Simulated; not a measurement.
Molecular dynamics on a 2×2×2 supercell (16 atoms) of LuN (rocksalt), relaxed with r2SCAN. Forces come from r2SCAN in a PAW code: Langevin thermostat and barostat (NPT), 1000 K, steps of 1.5 fs. Classical nuclei, no spin polarisation; a few dozen steps show the first response, not equilibrium.

```yaml
crystal:
  lattice:
    - [0.0, 4.7378127916, 4.7378127916]
    - [4.7378127916, 0.0, 4.7378127916]
    - [4.7378127916, 4.7378127916, 0.0]
  atoms:
    - { symbol: Lu, position: [0.0, 0.0, 0.0] }
    - { symbol: "N", position: [0.25, 0.25, 0.25] }
    - { symbol: Lu, position: [0.0, 0.0, 0.5] }
    - { symbol: "N", position: [0.25, 0.25, 0.75] }
    - { symbol: Lu, position: [0.0, 0.5, 0.0] }
    - { symbol: "N", position: [0.25, 0.75, 0.25] }
    - { symbol: Lu, position: [0.0, 0.5, 0.5] }
    - { symbol: "N", position: [0.25, 0.75, 0.75] }
    - { symbol: Lu, position: [0.5, 0.0, 0.0] }
    - { symbol: "N", position: [0.75, 0.25, 0.25] }
    - { symbol: Lu, position: [0.5, 0.0, 0.5] }
    - { symbol: "N", position: [0.75, 0.25, 0.75] }
    - { symbol: Lu, position: [0.5, 0.5, 0.0] }
    - { symbol: "N", position: [0.75, 0.75, 0.25] }
    - { symbol: Lu, position: [0.5, 0.5, 0.5] }
    - { symbol: "N", position: [0.75, 0.75, 0.75] }
kpoints:
  mp_grid: { grid: [2, 2, 2] }
hamiltonian:
  xc: r2scan
scf:
  occupations: { method: fermi_dirac, width: 0.086 }
md:
  ensemble: npt_langevin
  temperature: 1000
  timestep: 1.5
  n_steps: 20
  initial_velocities: maxwell_boltzmann
  seed: 3964
```

Command: `dft run input.yaml --threads 4 --pin off --max-ram 3686MiB --backend cpu --events-out ev --progress --plain --runs-dir out`. It took 3.8 min on 4 threads of Arm Neoverse V2 (shared host), load about 0.5 per core; peak host memory 1.7 GiB.

| step | t (fs) | T (K) | free energy F from step 0 (meV/atom) | kinetic energy (meV/atom) | pressure (GPa) | volume (Å³/atom) | largest force (eV/Å) |
| --- | --- | --- | --- | --- | --- | --- | --- |
| 0 | 0 | 938 | 0.0 | 121.2 | 1.39 | 13.29 | 0.00 |
| 1 | 1.5 | 883 | 0.6 | 114.1 | 1.36 | 13.29 | 0.35 |
| 2 | 3 | 869 | 2.3 | 112.3 | 1.40 | 13.29 | 0.66 |
| 3 | 4.5 | 864 | 4.9 | 111.6 | 1.45 | 13.29 | 0.94 |
| 4 | 6 | 888 | 8.5 | 114.8 | 1.57 | 13.30 | 1.20 |
| 5 | 7.5 | 770 | 13.0 | 99.6 | 1.61 | 13.29 | 1.41 |
| 6 | 9 | 769 | 17.7 | 99.4 | 1.78 | 13.29 | 1.59 |
| 7 | 10.5 | 726 | 22.9 | 93.8 | 1.91 | 13.30 | 1.73 |
| 8 | 12 | 684 | 28.5 | 88.4 | 2.06 | 13.30 | 1.84 |
| 9 | 13.5 | 683 | 34.5 | 88.2 | 2.28 | 13.30 | 1.93 |
| 10 | 15 | 685 | 40.9 | 88.6 | 2.52 | 13.30 | 2.03 |
| 11 | 16.5 | 612 | 47.4 | 79.1 | 2.67 | 13.30 | 2.22 |
| 12 | 18 | 516 | 53.0 | 66.6 | 2.80 | 13.30 | 2.38 |
| 13 | 19.5 | 534 | 57.6 | 69.0 | 3.01 | 13.30 | 2.50 |
| 14 | 21 | 540 | 61.1 | 69.8 | 3.14 | 13.31 | 2.60 |
| 15 | 22.5 | 490 | 63.6 | 63.4 | 3.15 | 13.31 | 2.65 |
| 16 | 24 | 467 | 65.1 | 60.3 | 3.12 | 13.32 | 2.68 |
| 17 | 25.5 | 464 | 65.5 | 60.0 | 3.04 | 13.33 | 2.67 |
| 18 | 27 | 435 | 64.9 | 56.2 | 2.88 | 13.34 | 2.60 |
| 19 | 28.5 | 459 | 63.7 | 59.3 | 2.75 | 13.35 | 2.48 |
| 20 | 30 | 492 | 62.5 | 63.5 | 2.64 | 13.36 | 2.32 |

The temperature starts at 938 K, is lowest at step 18 (435 K, 27 fs) and ends at 492 K. The thermostat hasn't had time to restore it. The atoms start on their lattice sites with kinetic energy alone, so much of it first passes into potential energy.

Positions (Å) and forces (eV/Å) at step 20:
```
cell (Å): 0.000 4.745 4.745; 4.745 0.000 4.745; 4.745 4.745 0.000
Lu   0.040   0.094   0.049     0.271  -1.752   0.226
N    2.402   2.577   2.440    -0.174  -1.796   0.084
Lu   2.324   2.379  -0.021     0.899  -0.004   0.727
N    4.708   4.735   2.300    -0.003   0.906   0.245
Lu   2.424   0.023   2.334    -0.617  -0.569  -0.012
N    4.779   2.350   4.702    -0.682   0.194   0.161
Lu   4.699   2.337   2.399     0.548   1.233  -0.966
N    6.976   4.783   4.785     1.191   0.449  -0.340
Lu  -0.035   2.317   2.531     0.115   0.609  -0.886
N    2.307   4.763   4.724     0.025   0.292   0.477
Lu   2.305   4.724   2.337     0.779   0.168   0.935
N    4.749   7.208   4.678     0.069  -0.672   0.801
Lu   2.454   2.304   4.746    -1.295   1.507   0.048
N    4.713   4.815   6.961    -0.194  -0.121   1.062
Lu   4.813   4.682   4.758    -1.273   0.565  -0.498
N    7.110   7.316   7.335     0.340  -1.008  -2.065
```
